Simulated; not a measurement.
# GdMg3 in the AuCu3-type structure

The computed numbers are results of PBE+U (U_eff = 6 eV on Gd 4f), scalar-relativistic (collinear spin) in a plane-wave PAW code at 420 eV, 6×6×3 k-mesh, Gaussian smearing of 0.05 eV; PAW files: the program's generated set soft_2.

```xyz
8
Lattice="4.6971 0.0000 4.6971 0.0000 4.6971 4.6971 0.0000 0.0000 9.3941" Properties=species:S:1:pos:R:3 pbc="T T T"
Gd    0.0000    0.0000    0.0000
Mg    0.0000    2.3485    2.3485
Mg    2.3485    2.3485    9.3941
Mg    2.3485    0.0000    2.3485
Gd    0.0000    0.0000    4.6971
Mg    0.0000    2.3485    7.0456
Mg    2.3485    2.3485    4.6971
Mg    2.3485    0.0000    7.0456
```

This is a trial structure; measured cells of the compound in the Crystallography Open Database are in space group Fm-3m.

Magnetic state: antiferromagnetic, site spin moments Gd 7.54, -7.54 μB.

The run above is the reference. The same cell was run again with other input settings; several of them aren't fit for production, so the rows show the settings' effect and aren't properties of the material.

| keys changed | outcome | ΔE (meV/atom) | P (GPa) | gap on the mesh (eV) | cell moment (μB) | largest force component (eV/Å) | SCF iterations | rough core-seconds | new warnings |
| --- | --- | --- | --- | --- | --- | --- | --- | --- | --- |
| none (reference) | converged | 0.0 | 0.0 | metal | 0.00 | 0.000 | – | – | – |
| hamiltonian.xc: "pbe" → "pbesol"; scf.algorithm: "density_mixing"; scf.n_extra_bands: 32 | converged | – | -1.2 | metal | 0.00 | 0.000 | 11 | 26 | – |
| scf.lower_state_search: "standard"; hamiltonian.pseudopotentials: {"kind": "paw", "source": "jth"} | refused | – | – | – | – | – | 0 | 0.1 | – |
| scf.initial_density.chi_scale: 0.3 | converged | 0.0 | 0.0 | metal | 0.00 | 0.000 | 11 | 21 | – |
| accuracy: "high"; scf.lower_state_search: "standard" | converged | 0.0 | 0.0 | metal | 0.00 | 0.000 | 13 | 26 | – |

ΔE is the energy with the smearing extrapolated to zero. It is left out where the change alters the Hamiltonian or the spin treatment. The varied runs start from atomic densities (corrected by the program's trained start where that serves), with the default search for lower states unless a row changes it, while the reference went on from a saved state, so a magnet may end in another state whatever the setting.

(1) What happens with these changes: scf.occupations.method: "gaussian" → "methfessel_paxton"; scf.occupations.width: 0.05 → 0.2?

(2) What happens with these changes: hamiltonian.dispersion: "d4"; scf.occupations.width: 0.05 → null; scf.occupations.method: "gaussian" → "tetrahedron_uncorrected"?

Answers:

(1) outcome converged, ΔE (meV/atom) -1.4, P (GPa) -0.1, gap on the mesh (eV) metal, cell moment (μB) 0.00, largest force component (eV/Å) 0.000, SCF iterations 15, rough core-seconds 50.

(2) outcome converged, P (GPa) -1.2, gap on the mesh (eV) metal, cell moment (μB) 0.00, largest force component (eV/Å) 0.000, SCF iterations 14, rough core-seconds 21, new warnings band table not solved further; dispersion switch in reach.

The pair part of a dispersion correction pulls inward (a three-body part mostly pushes out), and in metals and ionic crystals with large ions it often overbinds.

2 further runs (cut off, refused for memory, with changed atoms or starts, or in doubt) are left out.

Of the reference: These numbers lack spin–orbit coupling. The run wasn't fully tested for a lower electronic state. Site moments are of spin, integrated over atomic spheres.

Hardware for the timed runs behind this: 2 threads of Arm Neoverse V2. The hosts were shared, and the program was a development build.
